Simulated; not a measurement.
# What DFT gives for HfCoHg2

```
CELL_PARAMETERS angstrom
-0.02203 3.36033 3.38137
3.39363 -0.02905 3.38839
3.35675 3.33047 0.00783
ATOMIC_POSITIONS crystal
Hg 0.03804 0.95330 0.99564
Hg 0.80739 0.66943 0.78487
Co 0.43364 0.47700 0.59298
Hf 0.26927 0.23014 0.23318
```

Level: PBE0, collinear spin; 420 eV; 5×5×5 Γ-centred mesh; fermi-dirac occupations (width 0.0515 eV); the program, fixed geometry.

Magnetic state (reached from a saved solution, and it need not be the lowest): Co3 up.

**Electronic structure.** It is a metal, with about 1.2 states/eV a cell as the mean within 0.25 eV of the Fermi level, mostly Hf d (52 %).
**Charges.** Bader charges in e: Hf +1.53, Co -0.24, Hg -0.83 to -0.46. In the mean Hf gives up most and Hg takes most.
**Stress.** The pressure is 2.0 GPa (compression positive), so with the atoms held at these fractions the cell would first expand; the forces are large, so a full relaxation may end otherwise. The principal stresses -0.2, 2.4, 3.8 GPa differ, so its shape would change too.
**Contacts.** Hg–Co at 2.45 Å: least valence density 0.47 e/Å³ and ELF 0.24 there. Co–Hf at 2.48 Å: least valence density 0.45 e/Å³ and ELF 0.29 there. Hg–Hg at 2.82 Å: least valence density 0.32 e/Å³ and ELF 0.23 there. These are pseudo-fields; inside the PAW spheres they differ from the all-electron ones.
**Forces.** The largest is on Co3: 2.94 eV/Å, components (-2.13, 0.13, 2.02). It makes 145° with the line to a nearest neighbour, Hg2 at 2.45 Å, pointing away from it.

Origin: a cell with some sites substituted, so it need not be a known compound. Caveats: the k mesh is coarse if the cell is a metal; atoms or cell far from equilibrium; the exchange threshold is loose for a stress; the SCF threshold is loose for a stress.

Timing: the run behind this (4 atoms in its input) took 29 min on 2 threads (processor not recorded). The program was a development build.
